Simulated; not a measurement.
Input

```yaml
crystal:
  lattice:
    - [3.6485495073, 0.0, 0.0]
    - [-1.8242747537, 3.1597365603, 0.0]
    - [0.0, 0.0, 5.7242908107]
  atoms:
    - { symbol: Lu, position: [0.3333333333, 0.6666666667, 0.25] }
    - { symbol: Lu, position: [0.6666666667, 0.3333333333, 0.75] }
hamiltonian:
  xc: rpbe
  pseudopotentials:
    kind: paw
    paw:
      Lu: "pseudopotentials/Lu.paw"
basis:
  ecutwfc: 420
  fft_grid_basis: typed
kpoints:
  mp_grid: { grid: [17, 17, 9], shift: [0, 0, 0] }
magnetization:
  spin_polarized: false
scf:
  occupations: { method: fermi_dirac, width: 0.1 }
output:
  stress: true
```

Terminal output

```
band count auto-derived: 31 (N_el = 50.0; filled up to band 25; 30 by the electrons, moments and atoms)
Engine: dft, x86_64-unknown-linux-gnu
Pseudopotentials: kind: paw
Pseudopotential: Lu, paw, valence charge 25, recommended cutoff 420 eV (normal) 
Functional definition: RPBE
  parameter kappa = 0.804
  parameter beta = 0.06672455060314922
  exchange = rpbe_x(kappa = kappa, mu = beta*pi^2/3)
  correlation = pbe_c(beta = beta)
Crystal: 2 atoms, lattice volume = 65.992 Å³
Basis set: ecut = 420 eV, 1267 PW (Γ)
Bands: 31, of which v1, the nominal top of the filled ones, is band 25 counted from 1 (24 counted from 0)
Symmetry: 24 space group operations
Space group: P63/mmc (ITA 194), of the structure as read, at distance tolerance 4.0e-5 Å
k-points: 165 of 2601
Non-local potential: Lu, projectors of the file, l = 0: 3, l = 1: 2, l = 2: 2, l = 3: 3
PAW form: soft (Blöchl's): semilocal exchange-correlation on the pseudo side does not see the compensation charge
PAW frozen core: Lu, regenerated for the run's functional, and the local potential with it (the file was generated under x = pbe(κ = 0.804, μ = 0.2195149727645171), c = pbe(β = 0.06672455060314922))
PAW one-centre angular grid: Lu, 590 points (default); XC on 64 Gauss nodes
Initial density: superposition of atomic densities (neutral atoms: chi_scale 0, normalization atom), corrected by the library's trained network
Initial wavefunctions: pseudopotential atomic-orbital guess
Functional: x = rpbe, c = pbe(β = 0.06672455060314922)
SCF iter   1: F=—  HF=-29489.501676 eV  |F-HF|=—  |Δ(HF+E_count)|=         —  Δρ=2.80e-3  dr2=3.65e-3  ethr=1.77e-3  ⟨swp⟩=5.2  Hψ=21917  notcnv=0
SCF iter   2: F=—  HF=-29489.498003 eV  |F-HF|=—  |Δ(HF+E_count)|=   3.67e-3  Δρ=2.10e-3  dr2=2.21e-3  ethr=7.30e-6  ⟨swp⟩=3.4  Hψ=16290  notcnv=0
SCF iter   3: F=—  HF=-29489.495146 eV  |F-HF|=—  |Δ(HF+E_count)|=   2.86e-3  Δρ=1.55e-3  dr2=1.34e-3  ethr=4.43e-6  ⟨swp⟩=3.0  Hψ=11033  notcnv=0
SCF iter   4: F=—  HF=-29489.495435 eV  |F-HF|=—  |Δ(HF+E_count)|=   2.90e-4  Δρ=9.12e-4  dr2=4.73e-4  ethr=2.67e-6  ⟨swp⟩=2.9  Hψ=12152  notcnv=0
SCF iter   5: F=—  HF=-29489.495624 eV  |F-HF|=—  |Δ(HF+E_count)|=   1.89e-4  Δρ=1.78e-4  dr2=1.64e-5  ethr=9.45e-7  ⟨swp⟩=2.7  Hψ=9370  notcnv=0
SCF iter   6: F=—  HF=-29489.495521 eV  |F-HF|=—  |Δ(HF+E_count)|=   1.03e-4  Δρ=7.41e-5  dr2=1.79e-6  ethr=3.29e-8  ⟨swp⟩=3.0  Hψ=12980  notcnv=0
SCF iter   7: F=—  HF=-29489.495479 eV  |F-HF|=—  |Δ(HF+E_count)|=   4.20e-5  Δρ=1.78e-5  dr2=1.54e-7  ethr=3.58e-9  ⟨swp⟩=4.0  Hψ=15356  notcnv=0
SCF iter   8: F=—  HF=-29489.495479 eV  |F-HF|=—  |Δ(HF+E_count)|=   5.92e-7  Δρ=2.94e-6  dr2=5.86e-9  ethr=2.00e-10  ⟨swp⟩=7.8  Hψ=31544  notcnv=0
SCF iter   9: F=-29489.495479 eV  HF=-29489.495479 eV  |F-HF|=2.87e-8  |Δ(HF+E_count)|=   5.10e-8  Δρ=1.06e-6  dr2=8.59e-10  ethr=1.17e-11  ⟨swp⟩=6.3  Hψ=24246  notcnv=0
SCF 1 converged in 9 iterations: F = -29489.495479 eV  dr2 = 8.59e-10
SCF converged after 9 iterations
Free energy (F): -29489.495479 eV
Harris-Foulkes:  -29489.495479 eV  (|F-HF|=2.87e-8)
Internal energy: -29489.373292 eV  (E = F + TS)
E sigma→0 (E₀):  -29489.434385 eV
Entropy (-TS):   -0.122187 eV (-61.094 meV/atom)
Fermi energy:    11.997356 eV
--- Per-component energies (eV) ---
  E_band       = -107.189281
  E_kinetic    = 829.837556
  E_local      = -14038.933383  (includes V_loc(G=0)·N_el)
  E_nonlocal   = 1151.028382
  E_hartree    = 5877.714755
  E_xc         = -434.240288
  E_vxc        = -512.307325  (∫ρ·V_xc dr)
  E_paw        = -14772.330408  (= ΣΔE_a)
  E_vpaw       = 707.753772  (= ΣTr[D̂ρ^β])
  E_aug_tail   = 0.000069  (compensation charges beyond the density's cutoff)
  E_ewald      = -8102.126660
  E_core_change = -0.323314  (= ΣΔE_core)
  E_smearing   = -0.122187  (= −TS)
  E_closure    = 0.000000  (closes the sum)
  Σ components = -29489.495479   (vs F -29489.495479, Δ=0.00e0)
--- Stress (GPa, compression-positive) ---
       -2.919971      -0.000000       0.000000
        0.000000      -2.919971       0.000000
        0.000000       0.000000      -2.696378
  P = ⅓ Tr σ = -2.8454 GPa (-28.454 kbar)
```

Cost: the RPBE equation of state behind this (2 atoms in its input) took 54 s of wall time on one thread (processor not recorded). The program was a development build.
